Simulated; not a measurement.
A crystal relaxed with r2SCAN in a plane-wave code has space group Cm (No. 8) and a = 13.778 Å, b = 4.156 Å, c = 7.229 Å, β = 99.8°.

| atom | site | x | y | z |
| --- | --- | --- | --- | --- |
| Xx | 2a | 0.0019 | 0.0000 | 0.0060 |
| In | 2a | 0.4979 | 0.0000 | 0.4950 |
| Xx | 2a | 0.2473 | 0.5000 | 0.2447 |
| In | 2a | 0.2526 | 0.0000 | 0.7559 |
| As | 2a | 0.4467 | 0.0000 | 0.8303 |
| As | 2a | 0.4286 | 0.5000 | 0.2936 |
| As | 2a | 0.1836 | 0.0000 | 0.0757 |
| As | 2a | 0.1915 | 0.5000 | 0.5486 |

The r2SCAN gap is direct at Γ: 0.35 eV. With HSE06 the gap is 0.71 eV and direct, at Γ. Meshes: r2SCAN 6×6×4, HSE06 4×4×2.

Task: Which element is Xx?
A. B
B. Tl
C. Ga
D. Al

Result: C. Xx is Ga: an ordered 8-atom cell of InGaAs₂ on the zincblende lattice (Cm). Around Ga lie 4 As at 2.46–2.49 Å; around In lie 4 As at 2.62–2.64 Å; around Ga lie 4 As at 2.45–2.49 Å; around In lie 4 As at 2.62–2.65 Å; around As lie 2 Ga at 2.49 Å and 2 In at 2.64 Å; around As lie 2 Ga at 2.46 Å and 2 In at 2.62 Å; around As lie 3 Ga at 2.47–2.49 Å and 1 In at 2.65 Å; around As lie 1 Ga at 2.45 Å and 3 In at 2.62–2.63 Å.

(Calculated; spin-unpolarised; the phase may be known or hypothetical.)

No spin-orbit coupling is included; it can move band edges with weight on the heavy atoms by tenths of an eV.

The meshes of the hybrids are coarse, so their gaps aren't converged to the digits shown.

Timing: 5 timed runs behind this (inputs of 8 atoms) took 11 s to 2.4 min of wall time each (median 32 s), on 4 threads of AMD EPYC 9R45 (Zen 5). For example: r2SCAN single point, 15 s; r2SCAN relaxation, 62 s; HSE06 single point, 2.4 min. Each time covers all that its run computed. The hosts were shared, so the times are rough. The program was a development build.
